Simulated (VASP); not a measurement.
Sn2Ge:

```xyz
6
Lattice="-3.4219 3.4219 2.8337 3.4219 -3.4219 2.8337 3.4219 3.4219 -2.8337" Properties=species:S:1:pos:R:3 pbc="T T T"
Sn    1.0984    4.5202    0.0000
Sn    2.3235    1.0984    0.0000
Sn    2.3235   -1.0984    2.8337
Sn    1.0984    2.3235    2.8337
Ge    0.0000    0.0000    1.4168
Ge    0.0000    0.0000    4.2505
```

The cell was built by a generator and needn't be a form met in nature.

- Program: VASP 6.6.1
- Task: relaxation of cell and atoms
- Functional: PBE
- Potentials or basis: VASP PAW PBE potentials, release 64 (Sn_d, Ge_d)
- Cutoff: 520 eV
- k mesh: 4 × 4 × 4
- Occupations: gaussian, width 0.15 eV
- Spin: no spin polarisation

At the start: pressure 10.8 GPa; volume 22.12 Å³/atom.

Task: Where does the relaxation end?

Result: Over 8 steps the energy falls by 114.1 meV/atom and the volume is 25.71 Å³/atom (+16.2 %); space group I4/mcm (No. 140, to 0.05 Å).

The path:
```csv
step,energy change (eV),largest force (eV/Å),pressure (GPa),volume (Å³)
1,0.0000,0.4960,10.81,132.72
2,-0.5840,0.1011,-3.22,163.49
3,-0.6574,0.2000,0.13,154.19
4,-0.6575,0.1635,-0.39,154.89
5,-0.6716,0.1241,-0.48,154.72
6,-0.6830,0.0076,-0.10,154.12
7,-0.6847,0.0838,-0.18,154.29
8,-0.6846,0.0217,-0.06,154.26
```

Final structure:
```
Sn Ge
1.0
    -3.54514    3.54514    3.06848
     3.54514   -3.54514    3.06848
     3.54514    3.54514   -3.06848
Sn Ge
4 2
Direct
  0.65590 0.15590 0.81179
  0.15590 0.34410 0.50000
  0.34410 0.84410 0.18821
  0.84410 0.65590 0.50000
  0.25000 0.25000 0.00000
  0.75000 0.75000 0.00000
```

Caveat: the volume moved by over 15 % at a fixed basis, so the end points are rough.

Run time: the PBE cell relaxation behind this (6 atoms in its input) took 3.6 min of wall time on one MPI rank of Intel Xeon Platinum 8488C (Sapphire Rapids). Command: `mpirun -np 1 vasp_std > vasp.out`. The host was shared with other jobs, which can slow a run.
